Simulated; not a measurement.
Method: DFT PBE, scalar-relativistic, plane waves, PAW. All cells share a 420 eV cutoff and Γ-centred k meshes spaced about 0.3 Å⁻¹ or finer (0.25 for metals, 2π included). Collinear spin where magnetic atoms keep a moment.

Relaxed structures of NbSnSe4, with energies over the first row. Coordination counts Se atoms around Nb and Sn (those within 1.25 times the shortest such distance or 1.15 times the sum of covalent radii, 1.27 where that leaves under three).

```tsv
#	form	sites	V (Å³/atom)	coordination	ΔE (meV/atom)	moments
1	P3m1	Nb 1b; Sn 1a; Se 1c, 1b, 1a, 1a	28.0	Nb 6, Sn 6	0	ferromagnetic moments up to 0.5 μB
2	Imma	Nb 4c; Sn 4a; Se 8i, 8h	27.1	Nb 6, Sn 6	1	no moments
3	P2/m	Nb 1a; Sn 1f; Se 2m, 2n	27.9	Nb 6, Sn 6	2	no moments
4	P-3m1	Nb 1a; Sn 1b; Se 2d, 2d	26.9	Nb 6, Sn 6	4	no moments
```

A further structure, relaxed alike (no moments):

```
Nb Sn Se
1.0
    -3.28884    3.37237    5.58573
     3.28884   -3.37237    5.58573
     3.28884    3.37237   -5.58573
Nb Sn Se
1 1 4
Cartesian
  0.0000 3.3724 0.0000
  0.0000 0.0000 0.0000
  1.3552 1.8537 1.3467
  1.9336 1.5187 6.9325
  1.3552 4.8910 -1.3467
  1.9336 -1.5187 4.2390
```

Question: Where does it fall in the ranking, and at what energy?

Answer: It is the highest, 92 meV/atom above row 1, with space group I222 (No. 23) and 41.3 Å³/atom. Counting Se atoms around Nb and Sn, this cell has Nb 4, Sn 4 and row 1 has Nb 6, Sn 6. Nb has 4 Se at 2.44 Å and 2 Sn at 3.37 Å; around Sn lie 4 Se at 2.66 Å and 2 Nb at 3.37 Å; around Se lie 1 Nb at 2.44 Å and 1 Sn at 2.66 Å.

The k mesh leaves some 4 meV/atom of noise in the energy of each metallic cell. Weakly bound directions are ill-defined at this level, which has no dispersion term (P3m1, P2/m, P-3m1, I222), and this can change margins and order among such cells. In P2/m, P-3m1, I222 an odd number of electrons in the primitive cell allows no gap without spin; a larger cell or a magnetic state could open one. A magnetic state wasn't ruled out in cells without spin, among them P2/m. Another magnetic order may lie lower. Cells relaxed within their symmetry can be saddle points.

Run times: 5 of the runs behind this (PBE cell relaxation; inputs of 6 to 12 atoms) took 5.4 to 19 min of wall time each (median 17 min), on one thread of Arm Neoverse V1. Launch command: `dft run input.yaml --threads 1 --pin off --max-ram 2560MiB --backend cpu --events-out ev --progress --plain --runs-dir out`. The hosts were shared with other jobs. The program was a development build.
